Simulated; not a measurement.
System: LaN (rock salt type, first atom moved by 0.06 Å along [111]), 2 atoms in the cell.

```
La N
1.0
     0.00000    2.66000    2.66000
     2.66000    0.00000    2.66000
     2.66000    2.66000    0.00000
La N
1 1
Cartesian
  0.0346 0.0346 0.0346
  2.6600 2.6600 2.6600
```

Code and potentials: built-in PAW hard set, 700 eV. Settings: k-mesh 4×4×4 Γ-centred; Fermi–Dirac smearing of 0.05 eV; no spin polarisation; no spin–orbit coupling. For HSE06: exchange singularity: Wigner-Seitz. For PBE0: exchange singularity: Wigner-Seitz.

One run gave:

| Quantity | Value |
| --- | --- |
| Pressure | -0.87 GPa |

```json
{"atom": "La1", "Fx (eV/Å)": "0.139", "Fy (eV/Å)": "0.139", "Fz (eV/Å)": "0.139"}
{"atom": "N2", "Fx (eV/Å)": "-0.139", "Fy (eV/Å)": "-0.139", "Fz (eV/Å)": "-0.139"}
```

Task: Which level of theory was it?
A. HSE06
B. PBE
C. PBE0

Result: B. All runs:

```tsv
level	pressure (GPa)	rms force (eV/Å)
PBE	-0.87	0.241
HSE06	-2.27	0.223
PBE0	-2.13	0.207
```

The stress includes the program's correction for the finite plane-wave basis.

The k-mesh is coarse, so these values belong to this mesh and can lie far from the converged ones. Where the force pushes the moved atom further off its site, the soft mode may be real or faked by the k-mesh. Potentials made with PBE were used with another functional (at least in: built-in PAW hard set, 700 eV (HSE06); built-in PAW hard set, 700 eV (PBE0)).

One of the runs behind this (2 atoms in its input), took 3 s on one thread (processor not recorded). Launch command: `dft run input.yaml --threads 1`. The host was shared, so the time is rough. The program was a development build.
